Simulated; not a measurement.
Gd4Mg12C: frames of a relaxation, C_i, charge +0, atoms relaxed at the host's cell

Computed with a plane-wave PAW code (scalar-relativistic, PAW set soft_2): PBE, collinear spin, 420 eV cutoff, k-mesh 3×3×3.

Positions in Å and forces in eV/Å; free energies count from the last frame.

```
17
Lattice="0.000 0.000 7.357 0.000 -7.357 0.000 7.357 0.000 0.000" Properties=species:S:1:pos:R:3:forces:R:3 pbc="T T T" step=1 dE=1.223eV
Gd    3.678    0.000    3.678   -0.006    0.533   -0.086
Gd    0.000   -3.678    3.678    0.041    0.085    0.311
Gd    0.000   -7.357    0.000    0.013   -0.286   -0.060
Gd    3.672   -3.664    0.040    0.073    0.919   -2.399
Mg    0.000    0.000    3.678    0.013    0.049    0.044
Mg    3.735   -3.629    3.750   -0.122    0.047    0.254
Mg    3.678    0.000    0.000    0.003   -0.016   -0.093
Mg    0.000   -3.678    0.000   -0.014    0.023   -0.102
Mg    5.517   -1.839    1.839   -0.019    0.152    0.051
Mg    1.814   -5.530    1.814   -0.489   -0.249   -0.061
Mg    1.839   -1.839    5.517   -0.099   -0.040   -0.082
Mg    5.517   -5.517    5.517    0.062   -0.007    0.036
Mg    1.839   -5.517    5.517   -0.044    0.013    0.013
Mg    5.517   -1.839    5.517    0.129   -0.010   -0.044
Mg    5.556   -5.551    1.819    0.009    0.070   -0.070
Mg    1.839   -1.839    1.839    0.057    0.123    0.076
C     3.642   -4.551    1.843    0.394   -1.407    2.213
```

```
17
Lattice="0.000 0.000 7.357 0.000 -7.357 0.000 7.357 0.000 0.000" Properties=species:S:1:pos:R:3:forces:R:3 pbc="T T T" step=3 dE=0.495eV
Gd    3.676    0.310    3.619    0.000    0.280   -0.324
Gd    0.011   -3.648    3.756   -0.008    0.006   -0.174
Gd    0.000   -7.513   -0.034   -0.003   -0.006    0.004
Gd    3.684   -3.750    0.006   -0.028    0.146    0.169
Mg    0.002    0.031    3.694    0.000   -0.018   -0.026
Mg    3.686   -3.673    3.796    0.003    0.033   -0.058
Mg    3.682   -0.004   -0.055    0.000    0.068    0.097
Mg   -0.001   -3.610   -0.032    0.005    0.078    0.028
Mg    5.449   -1.785    1.905   -0.042    0.006    0.064
Mg    1.652   -5.560    1.745   -0.025    0.105   -0.102
Mg    1.873   -1.811    5.443    0.136    0.047   -0.049
Mg    5.600   -5.521    5.567    0.066   -0.014    0.092
Mg    1.763   -5.521    5.571   -0.070   -0.021    0.111
Mg    5.496   -1.806    5.442   -0.146    0.030   -0.068
Mg    5.692   -5.537    1.752    0.000    0.079   -0.078
Mg    1.925   -1.796    1.901    0.016    0.037    0.054
C     3.657   -4.837    1.971    0.095   -0.858    0.261
```

```
17
Lattice="0.000 0.000 7.357 0.000 -7.357 0.000 7.357 0.000 0.000" Properties=species:S:1:pos:R:3:forces:R:3 pbc="T T T" step=8 dE=0.000eV
Gd    3.680    0.241    3.516    0.000    0.000   -0.010
Gd    0.004   -3.496    3.806    0.000   -0.003   -0.003
Gd   -0.001   -7.445   -0.139    0.000    0.014    0.012
Gd    3.680   -3.787    0.185    0.001   -0.011    0.002
Mg    0.002    0.003    3.746    0.000    0.002   -0.006
Mg    3.679   -3.757    3.547    0.000   -0.023   -0.024
Mg    3.681    0.195    0.141    0.000    0.019    0.020
Mg    0.002   -3.557   -0.050    0.000   -0.006    0.002
Mg    5.534   -1.773    1.852    0.001   -0.002   -0.001
Mg    1.543   -5.475    1.827    0.010    0.005    0.005
Mg    2.045   -1.789    5.513   -0.009    0.002    0.002
Mg    5.537   -5.452    5.531   -0.001   -0.001   -0.002
Mg    1.823   -5.455    5.533    0.001   -0.001   -0.002
Mg    5.315   -1.792    5.510    0.009    0.002    0.003
Mg    5.817   -5.472    1.831   -0.009    0.005    0.004
Mg    1.826   -1.770    1.849   -0.001   -0.002   -0.001
C     3.680   -5.449    1.853    0.000   -0.001   -0.001
```

Caveats: Gd without a U keeps its half-filled shell, but its 4f levels lie too near the Fermi level; open f or d shells may hold a state above the lowest.

Wall-clock times: PBE cell relaxation (4 atoms), 6.5 s; PBE single point (16 atoms), 12 s; PBE relaxation (17 atoms), 6.5 min. They ran on 8 threads of Arm Neoverse V1. Launch command: `dft run input.yaml --threads 8 --pin off --max-ram 14336MiB --backend cpu --events-out ev --progress --plain --runs-dir out`. The times give a sense of scale, and aren't a controlled comparison. The machines were shared with other jobs. The program was a development build.
